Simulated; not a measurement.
Method: DFT PBE, scalar-relativistic, plane waves, PAW. All cells share a 420 eV cutoff and Γ-centred k meshes spaced at most about 0.3 Å⁻¹ (about 0.25 or finer for metals, 2π included). No spin polarisation.

Each guess is relaxed in cell and atoms at zero pressure, on a coarse mesh first where it starts far from rest and then on a converged one. The steps can't lower the symmetry of the start, but it can rise. Energies are static (0 K, no zero-point motion).

Two unrelaxed guesses for NaH2:

Guess 1.

```cif
data_structure
_symmetry_space_group_name_H-M 'Fd-3m:1'
_symmetry_Int_Tables_number 227
_cell_length_a 6.5325
_cell_length_b 6.5325
_cell_length_c 6.5325
_cell_angle_alpha 90.000
_cell_angle_beta 90.000
_cell_angle_gamma 90.000
_cell_volume 278.76
loop_
_atom_site_label
_atom_site_type_symbol
_atom_site_symmetry_multiplicity
_atom_site_Wyckoff_symbol
_atom_site_fract_x
_atom_site_fract_y
_atom_site_fract_z
_atom_site_occupancy
Na1 Na 8 b 0.00000 0.00000 0.50000 1
H1 H 16 c 0.12500 0.12500 0.12500 1
```

Guess 2.

```cif
data_structure
_symmetry_space_group_name_H-M 'P3m1'
_symmetry_Int_Tables_number 156
_cell_length_a 2.7041
_cell_length_b 2.7041
_cell_length_c 5.4235
_cell_angle_alpha 90.000
_cell_angle_beta 90.000
_cell_angle_gamma 120.000
_cell_volume 34.34
loop_
_atom_site_label
_atom_site_type_symbol
_atom_site_symmetry_multiplicity
_atom_site_Wyckoff_symbol
_atom_site_fract_x
_atom_site_fract_y
_atom_site_fract_z
_atom_site_occupancy
Na1 Na 1 a 0.00000 0.00000 0.53604 1
H1 H 1 b 0.33333 0.66667 0.89400 1
H2 H 1 a 0.00000 0.00000 0.83675 1
```

Question: Which guess leads to the lower structure, and by how much?

Answer: Guess 2 ends lower, by 135 meV/atom. Guess 1: Fd-3m at 11.6 Å³/atom → Fd-3m (cubic Laves (C15) type) at 10.1 Å³/atom; Guess 2: P3m1 at 11.4 Å³/atom → P-6m2 at 13.1 Å³/atom. Counting H atoms around Na (those within 1.25 times the shortest such distance or 1.15 times the sum of covalent radii), the end of guess 1 has Na 12 and the end of guess 2 has Na 2. End of guess 1. Conventional cell: a = 6.234 Å. Na has 12 H at 2.58 Å and 4 Na at 2.70 Å; H has 6 H at 2.20 Å and 6 Na at 2.58 Å. End of guess 2. Conventional cell: a = 3.438 Å, c = 3.834 Å. Around Na lie 2 H at 1.92 Å; H on its first site is surrounded by 3 H at 1.98 Å (long contacts); H on its second site has 2 Na at 1.92 Å and 3 H at 1.98 Å.

Ends held by symmetry can be saddle points. Neither end is the lowest form computed: that has space group P-6m2 (No. 187) and lies 0.50 eV/atom below the better end. Even the lowest of the cells shown lies +0.67 eV/atom against the elements. With hydrogen, zero-point motion can shift such differences by 10 meV/atom or more. Some structure types and database cells were kept out of the candidates from the start, so a known form may be missing.
